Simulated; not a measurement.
The elements of this relaxed trial crystal are hidden behind letters.

```
lattice vectors (Å)
   6.5945    0.0000    0.0000
  -3.2973    5.7110    0.0000
   0.0000    0.0000    5.4507
fractional positions
X 0.3333 0.6667 0.0000
Z 0.8373 0.1627 0.0000
Z 0.8373 0.6745 0.0000
Z 0.3255 0.1627 0.0000
Z 0.6667 0.3333 0.5000
Q 0.3333 0.6667 0.5000
```

Method: DFT PBE, scalar-relativistic, plane waves, PAW. Settings of the last relaxation (6-atom cell): 420 eV, 6×6×6 k points, Gaussian smearing of 0.10 eV, no spin polarisation.

- Space group: P-6m2 (No. 187)
- Conventional cell: a = 6.595 Å, c = 5.451 Å
- Volume per atom: 34.21 Å³
- Density: 7.58 g/cm³
- Formation energy: +0.07 eV/atom
- Gap on the 6×6×6 mesh of the 6-atom cell: 0 eV (a metal)

Energies are uncorrected and count from the elements' standard states at the same level.

Question: X is a d-block element of period 5, Z is a p-block element of period 6 and Q is a p-block element of period 3. Which elements are they?

Answer: X = Y, Z = Tl, Q = P, so the formula is YTl4P. Density times volume gives a mean mass of 7.58 × 34.21/1.6605 = 156.2 u per atom, and this set has 156.2 u. Y is surrounded by 2 P at 2.73 Å and 6 Tl at 3.30 Å; Tl on a site of symmetry mm2 has 6 Tl at 3.22–3.37 Å and 2 Y at 3.30 Å; around P lie 2 Y at 2.73 Å and 3 Tl at 3.81 Å; 1 more site not described. Other sets within the hints have nearly the same mass, so mass alone doesn't settle it; this one was computed.

These runs have no spin–orbit coupling, which can matter for Tl. A structure relaxed within its symmetry needn't be a true minimum. Another cell of the same search, in P1, lies 269 meV/atom lower, so this cell isn't the stable form at this level.

Cost: 3 of the runs behind this (PBE cell relaxation; inputs of 6 atoms) took 78 s to 4.6 min of wall time each, on 1 to 4 threads of Intel Xeon at 2.7 GHz. Launch command of the longest: `dft run input.yaml --threads 4 --pin off --max-ram 10240MiB --backend cpu --events-out ev --progress --plain --runs-dir out`. The hosts were shared with other jobs. The program was a development build.
